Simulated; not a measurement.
Formation energy of CsCl-type ScS

The computed numbers are results of PBEsol, scalar-relativistic (no spin polarisation) in a plane-wave PAW code at 420 eV, 10×10×10 k-mesh, Gaussian smearing of 0.05 eV; PAW files: the program's generated set soft_2.

The start was a prototype's sites filled with these elements. The Crystallography Open Database lists the compound in space group Fm-3m (rock salt), so this is a trial structure.

It takes space group Pm-3m (No. 221, cubic). Conventional cell: a = 3.186 Å, b = 3.186 Å, c = 3.186 Å, α = 90.00°, β = 90.00°, γ = 90.00°. Sc (site symmetry m-3m) has 8 S at 2.76 Å as nearest neighbours. S (site symmetry m-3m) is surrounded by 8 Sc at 2.76 Å. (Neighbours are counted to 15 % beyond the shortest distance.)

The elements were computed in their standard states with the same datasets, cutoff and functional. Absolute energies hang on the potentials; compare differences alone.

Energy of the relaxed cell (2 atoms, smearing extrapolated to zero): -2999.506 eV. Elements, in eV/atom: Sc -2111.370, S -884.892.

Question: What is the formation energy?

Answer: [-2999.506 − (1 × -2111.370 + 1 × -884.892)] / 2 = -1.62 eV/atom, or -157 kJ per mole of atoms.

The value is for 0 K, without zero-point energy. Uncorrected semilocal values for oxides, chalcogenides and halides often miss by tenths of an eV an atom. A negative value shows stability against the elements alone, not against other compounds or structures.

With 17 valence electrons in the calculation's cell and no magnetic order, the bands, two electrons each, can't all be full or empty: band theory demands a metal. (Only strong correlation, outside this picture, could make a Mott insulator of it.) A formal count (Sc³⁺, S²⁻) leaves 1 electron a formula unit beyond the anions' closed shells. It goes into the bands above the anion p states, which fits the metal found.

Spin polarisation wasn't tried.

The PBEsol single point behind this (2 atoms in its input) took 2.6 s on 4 threads (processor not recorded). The program was a development build.
